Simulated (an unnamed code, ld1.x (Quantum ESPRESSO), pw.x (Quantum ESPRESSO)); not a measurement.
## Equation-of-state test of one PAW potential (Cs)

```
Element                 : Cs
Generator               : ld1.x (Quantum ESPRESSO) 7.5
Type                    : PAW
Functional              : PBE
Relativity              : scalar-relativistic
Frozen core             : [Kr] 4d10
Valence charge          : 9
Reference configuration : 5s2 5p6 5d0 6s1 6p0
Partial waves           : 5s (bound): rcut 2.25, rcutus 2.70 bohr; 6s (bound): rcut 2.25, rcutus 2.70 bohr; 5p (bound): rcut 3.00, rcutus 4.20 bohr; 6p (bound, empty): rcut 3.00, rcutus 4.20 bohr; 5d (bound, empty): rcut 3.85, rcutus 4.30 bohr; 5d channel at 0.3 Ry: rcut 3.85, rcutus 4.30 bohr
Local potential         : all-electron potential smoothed inside 3.60 bohr (lloc = -1)
Core correction         : Bessel-smoothed model core inside 1.90 bohr
Augmentation charge     : PSQ, inside the norm-conserving radii
```

Atomic tests: cutoffs needed: 8 Ry and 10 Ry (the cutoffs (Ry, on a coarse ladder) from which the occupation-weighted sum of valence levels, in a spherical-Bessel basis at the reference potential, stays within 10 and 1 mRy of its value at 400 Ry); ghost test: no extra level below or beside the all-electron valence levels (s, p, d, f tested) (spherical-Bessel basis up to 400 Ry, 20 bohr box); configuration tests: test run stopped at test 3 of 7 (negative rho).

Crystal test: fcc Cs in pw.x 7.5, no spin, 8³ k-points, Fermi–Dirac smearing 0.01 Ry, cutoffs 40/320 Ry. The lattice is a test structure that the element need not adopt, and mesh and smearing are coarse.

pw.x input:

```
&control
  calculation='scf', prefix='x', pseudo_dir='./', outdir='./tmp', tstress=.true., disk_io='none'
/
&system
  ibrav=0, nat=1, ntyp=1, ecutwfc=40, ecutrho=320, nbnd=12,
  occupations='smearing', smearing='fd', degauss=0.01
/
&electrons
  conv_thr=1e-09, mixing_beta=0.4, electron_maxstep=70
/
ATOMIC_SPECIES
Cs 1.0 Cs.UPF
CELL_PARAMETERS angstrom
  0.00000000 3.88797524 3.88797524
  3.88797524 0.00000000 3.88797524
  3.88797524 3.88797524 0.00000000
ATOMIC_POSITIONS crystal
Cs 0.0000 0.0000 0.0000
K_POINTS automatic
8 8 8 0 0 0
```

```bash
pw.x < Cs.scf.in > Cs.scf.out
```

Question: How does the run end?

Answer: Failed: no self-consistency to 1e-9 Ry within 70 iterations. Atomic configuration tests: test run stopped at test 3 of 7 (negative rho). The log shows:

```
     charge density cutoff     =     320.0000  Ry
     scf convergence threshold =      1.0E-09
     Exchange-correlation= SLA  PW   PBX  PBC
     number of k points=    29  Fermi-Dirac smearing, width (Ry)=  0.0100
     iteration #  1     ecut=    40.00 Ry     beta= 0.40
     total energy              =    -415.76379934 Ry
     estimated scf accuracy    <       0.02890435 Ry
     iteration #  2     ecut=    40.00 Ry     beta= 0.40
     negative rho (up, down):  4.167E-04 0.000E+00
     total energy              =    -415.76341076 Ry
     estimated scf accuracy    <       0.00773478 Ry
     iteration #  3     ecut=    40.00 Ry     beta= 0.40
     negative rho (up, down):  3.501E-06 0.000E+00
     total energy              =    -415.76361317 Ry
     estimated scf accuracy    <       0.00019576 Ry
     iteration #  4     ecut=    40.00 Ry     beta= 0.40
     negative rho (up, down):  1.141E-03 0.000E+00
     total energy              =    -415.76385081 Ry
     estimated scf accuracy    <       0.00042427 Ry
     [... 62 iterations left out ...]
     iteration # 67     ecut=    40.00 Ry     beta= 0.40
     negative rho (up, down):  1.092E-01 0.000E+00
     total energy              =    -415.76210400 Ry
     estimated scf accuracy    <       0.00000433 Ry
     iteration # 68     ecut=    40.00 Ry     beta= 0.40
     negative rho (up, down):  4.245E-02 0.000E+00
     total energy              =    -415.76182981 Ry
     estimated scf accuracy    <       0.00006747 Ry
     iteration # 69     ecut=    40.00 Ry     beta= 0.40
     negative rho (up, down):  5.030E-02 0.000E+00
     total energy              =    -415.76432368 Ry
     estimated scf accuracy    <       0.00000378 Ry
     iteration # 70     ecut=    40.00 Ry     beta= 0.40
     negative rho (up, down):  6.963E-02 0.000E+00
     total energy              =    -415.76415429 Ry
     estimated scf accuracy    <       0.00000132 Ry
     convergence NOT achieved after  70 iterations: stopping
     Message from routine punch:
     Nothing written, as per user request (disk_io='none')
```
